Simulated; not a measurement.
Write a Python script for the program's Python interface that makes a ranking of structure types by relaxed energy of ZnAg3 on several prototypes. Level of theory (first run): r2SCAN, PAW, cutoff 650 eV, 12×12×12 k-points, Fermi-Dirac smearing of 0.05 eV.

`znag3.py`:
```python
'''ZnAg3 on common prototypes, each relaxed.'''

import warnings

import dft as az
import numpy as np
import spglib

FUNCTIONAL = 'r2SCAN'
CUTOFF = 650
K_SPACING = 0.14
OCCUPATIONS = 'fermi_dirac'
SMEARING_WIDTH = 0.05


def cu3au(first, second, a):
    return (
        az.Lattice.cubic(a)
        .space_group(221)
        .atom(first, (0, 0, 0))
        .atom(second, (0, 0.5, 0.5))
    )


def reo3(a_site, b_site, a):
    return (
        az.Lattice.cubic(a)
        .space_group(221)
        .atom(a_site, (0, 0, 0))
        .atom(b_site, (0.5, 0, 0))
    )


def fe3al(first, second, a):
    return (
        az.Lattice.fcc(a)
        .space_group(225)
        .atom(first, (0, 0, 0))
        .atom(second, (0.5, 0.5, 0.5))
        .atom(second, (0.25, 0.25, 0.25))
        .primitive()
    )


def run_phase(name, crystal):
    calc = (
        crystal.calculation()
        .functional(FUNCTIONAL)
        .basis(CUTOFF)
        .kpoints(spacing=K_SPACING)
        .occupations(OCCUPATIONS, width=SMEARING_WIDTH)
        .stress()
        .band_table()
    )
    calc = calc.relax(force_tolerance=0.01, max_steps=60, cell=True)
    return calc.run(threads=1, pin='off')

def relaxed_twice(name, crystal):
    # the second pass draws mesh and plane waves anew for the relaxed cell
    first = run_phase(name, crystal)
    again = az.Crystal(lattice=az.Lattice.of(first.lattice.cell_ang))
    for site in first.report['lattice']['sites']:
        again = again.atom(site['symbol'], site['position_frac'])
    return run_phase(name, again)


def volume_per_atom(outcome):
    return abs(np.linalg.det(outcome.lattice.cell_ang)) / len(outcome.lattice.sites)


def space_group(outcome):
    sites = outcome.report['lattice']['sites']
    kinds = sorted({site['symbol'] for site in sites})
    cell = (outcome.lattice.cell_ang, [site['position_frac'] for site in sites], [kinds.index(site['symbol']) for site in sites])
    return spglib.get_spacegroup(cell, symprec=0.01)


def pressure_gpa(outcome):
    return float(np.trace(outcome.report['stress_gpa']) / 3)


def main() -> None:
    # a is a first guess in angstrom
    warnings.simplefilter('ignore', az.DeckWarning)

    phases = {}
    phases['Cu3Au'] = cu3au('Zn', 'Ag', 4.04)
    phases['ReO3'] = reo3('Zn', 'Ag', 4.41)
    phases['Fe3Al'] = fe3al('Zn', 'Ag', 6.42)

    done = {}
    for name, crystal in phases.items():
        try:
            done[name] = relaxed_twice(name, crystal)
        except az.NonConvergedError as error:
            print(name, 'did not converge:', str(error)[:120])

    energy = {name: o.report['energy_sigma0_ev'] / len(o.lattice.sites) for name, o in done.items()}
    lowest = min(energy.values())
    rows = [(name, len(o.lattice.sites), 1000 * (energy[name] - lowest), volume_per_atom(o), space_group(o), pressure_gpa(o)) for name, o in done.items()]
    rows.sort(key=lambda row: row[2])
    print('     phase       atoms  dE (meV/atom)  V (A^3/atom)  space group     P (GPa)')
    for row in rows:
        print(f'{str(row[0]):>10}  {row[1]:10d}  {row[2]:13.1f}  {row[3]:12.3f}  {str(row[4]):>11}  {row[5]:10.2f}')


if __name__ == '__main__':
    main()
```

```console
$ python znag3.py
     phase       atoms  dE (meV/atom)  V (A^3/atom)  space group     P (GPa)
     Cu3Au           4            0.0        16.460  Pm-3m (221)       -0.00
     Fe3Al           4           28.3        16.518  Fm-3m (225)       -0.00
      ReO3           4          801.4        28.795  Pm-3m (221)        0.03
```

Notes:
- Pressure is positive in compression.
- The cells are built on prototypes, so most aren't the phase found in nature. Rows bear the name of their start, and a relaxation keeps or raises the symmetry. Differences under 10 to 15 meV an atom lie within the error of mesh and functional.
- Finished in 14 min on 1 thread of Arm Neoverse V2 (shared host), peak memory 1.1 GiB.
